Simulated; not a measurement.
A field-response calculation (clamped ions) on LaSc₃N₄ as one 8-atom ordering (Cm) on the wurtzite lattice (it has left that coordination) (r2SCAN). The geometry is the r2SCAN minimum.

```yaml
crystal:
  lattice:
    - [5.8478781894, -1.9032875972, -0.591893444]
    - [5.8478781894, 1.9032875972, -0.591893444]
    - [-3.056892111, 0.0, 5.8924415867]
  atoms:
    - { symbol: Sc, position: [-0.0010047086, -0.0010047086, 0.3297228809] }
    - { symbol: Sc, position: [0.2765272829, 0.2765272829, 0.9346576667] }
    - { symbol: "N", position: [0.7836002831, 0.7836002831, 0.0962335396] }
    - { symbol: "N", position: [0.0457971861, 0.0457971861, 0.7019517079] }
    - { symbol: Sc, position: [0.5342173192, 0.5342173192, 0.8621633228] }
    - { symbol: La, position: [0.7705532172, 0.7705532172, 0.452359269] }
    - { symbol: "N", position: [0.3202189443, 0.3202189443, 0.6763402631] }
    - { symbol: "N", position: [0.520090476, 0.520090476, 0.19657135] }
kpoints:
  mp_grid: { grid: [6, 6, 4] }
hamiltonian:
  xc: r2scan
scf:
  occupations: { method: fixed }
dielectric: {}
```

Command: `dft run input.yaml --threads 4 --pin off --max-ram 6451MiB --backend cpu --events-out ev --progress --plain --runs-dir out`. It ended after 4.4 min on 4 threads of Arm Neoverse V1 (shared host), load about 0.5 per core; peak host memory 3.8 GiB.

This run was cut off by the job's limit, with no fault in the log:
```
Functional definition: r2SCAN
Crystal: 8 atoms, lattice volume = 124.281 Å³
Basis set: ecut = 500 eV, 3135 PW (Γ)
Bands: 40, of which v1, the nominal top of the filled ones, is band 32 counted from 1 (31 counted from 0)
Symmetry: 2 space group operations
k-points: 76 of 144 (irreducible under 1 space group operation, time reversal used)
preconditioner: auto → Resta (q_TF=auto, 2.443 Å⁻¹)  ε∞=5.1  [ℏωp=20.5 eV]
SCF iter   1: HF=-14239.683444 eV  Δρ=1.40e-2  dr2=3.19e-1
SCF iter   2: HF=-14239.870843 eV  Δρ=6.19e-3  dr2=2.13e-2
SCF iter   3: HF=-14239.869059 eV  Δρ=2.83e-3  dr2=6.52e-3
SCF iter   4: HF=-14239.868712 eV  Δρ=6.34e-4  dr2=3.71e-4
SCF iter   5: HF=-14239.868747 eV  Δρ=2.18e-4  dr2=7.41e-5
SCF iter   6: HF=-14239.868749 eV  Δρ=8.28e-5  dr2=1.06e-5
SCF iter   7: HF=-14239.868750 eV  Δρ=2.28e-5  dr2=7.69e-7
SCF iter   8: HF=-14239.868571 eV  Δρ=8.72e-6  dr2=1.27e-7
SCF iter   9: HF=-14239.868571 eV  Δρ=4.48e-6  dr2=3.04e-8
SCF iter  10: HF=-14239.868571 eV  Δρ=9.61e-7  dr2=1.46e-9
SCF iter  11: HF=-14239.868571 eV  Δρ=3.65e-7  dr2=2.08e-10
SCF iter  12: HF=-14239.868571 eV  Δρ=1.10e-7  dr2=1.97e-11
SCF 1 converged in 12 iterations: F = -14239.868571 eV  dr2 = 1.97e-11
NSCF: frozen V_eff on 3 k-points
DFPT response loops at Γ: preconditioner auto → Resta (q_TF=auto, 2.443 Å⁻¹)  ε∞=5.3 (no band partly filled) […]
── the response to a field inside a basis, on 6×6×4 k-points: an SCF that follows is theirs, and a resumed run solves both again ──
SCF iter   1: HF=-14239.681860 eV  Δρ=4.59e-4  dr2=6.44e-5
SCF iter   2: HF=-14239.681974 eV  Δρ=2.54e-4  dr2=2.15e-5
SCF iter   3: HF=-14239.682013 eV  Δρ=2.39e-5  dr2=8.80e-7
SCF iter   4: HF=-14239.682013 eV  Δρ=1.22e-5  dr2=1.72e-7
SCF iter   5: HF=-14239.682013 eV  Δρ=6.58e-6  dr2=6.09e-8
SCF 1 converged in 5 iterations: F = -14239.682013 eV  dr2 = 6.09e-8
DFPT response loops at Γ: preconditioner auto → Resta (q_TF=auto, 2.443 Å⁻¹)  ε∞=5.2 (no band partly filled) […]
```

**Question.** How far had it got?

**Answer.** The ground state had converged, and the run stood in the linear-response loops, which solve one problem for each independent perturbation on the whole mesh.
```
Error: SIGTERM received: cancelled by the caller after 101 completed visits to k-points in the stopped stage of the field's basis
```

Note: simulated data, non-magnetic, for a generated structure that need not be the stable one.
